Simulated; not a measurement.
All numbers below come from DFT PBE, scalar-relativistic, plane waves, PAW. Settings: cutoff 420 eV, Γ-centred meshes spaced at most about 0.3 Å⁻¹ (2π included), Gaussian smearing. No spin polarisation.

All energies are static (0 K, no zero-point motion).

Question: Order these relaxed structures of Hf2SnSe6 by energy, lowest first, with the energy over the lowest of them.
A.

```xyz
9
Lattice="3.3059 1.9087 7.1824 -3.3059 1.9087 7.1824 0.0000 -3.8174 7.1824" Properties=species:S:1:pos:R:3 pbc="T T T"
Hf    0.0000    0.0000    3.5908
Hf    0.0000    0.0000   17.9563
Sn    0.0000    0.0000   10.7735
Se   -1.1227   -1.9443   12.3601
Se    2.2452   -0.0002   12.3601
Se   -1.1224    1.9445   12.3601
Se    1.1227    1.9443    9.1870
Se    1.1224   -1.9445    9.1870
Se   -2.2452    0.0002    9.1870
```

B.

```xyz
9
Lattice="3.8051 0.0000 0.0000 -1.9025 3.2953 0.0000 0.0000 0.0000 21.1926" Properties=species:S:1:pos:R:3 pbc="T T T"
Hf    0.0000    0.0000    7.0852
Hf    0.0000    0.0000   14.1074
Sn    0.0000    0.0000    0.0000
Se    1.9025    1.0984    5.5231
Se    1.9025    1.0984   12.5455
Se    1.9025    1.0984   19.5767
Se    0.0000    2.1968    1.6158
Se    0.0000    2.1968    8.6471
Se    0.0000    2.1968   15.6695
```

Answer: B (0 meV/atom), A (48 meV/atom). Forms: B P-3m1; A R-3. Counting Se atoms around Hf and Sn (those within 1.25 times the shortest such distance or 1.15 times the sum of covalent radii): B has Hf 6, Sn 6; A has Hf 6, Sn 6. Both come from invented guesses.

Weakly bound directions are ill-defined at this level, which has no dispersion term (P-3m1, R-3), and this can change margins and order among such cells. These runs have no spin–orbit coupling, which can matter for Hf. Cells relaxed within their symmetry can be saddle points. Some candidate types were left out of the draw beforehand, so a known form may be missing.
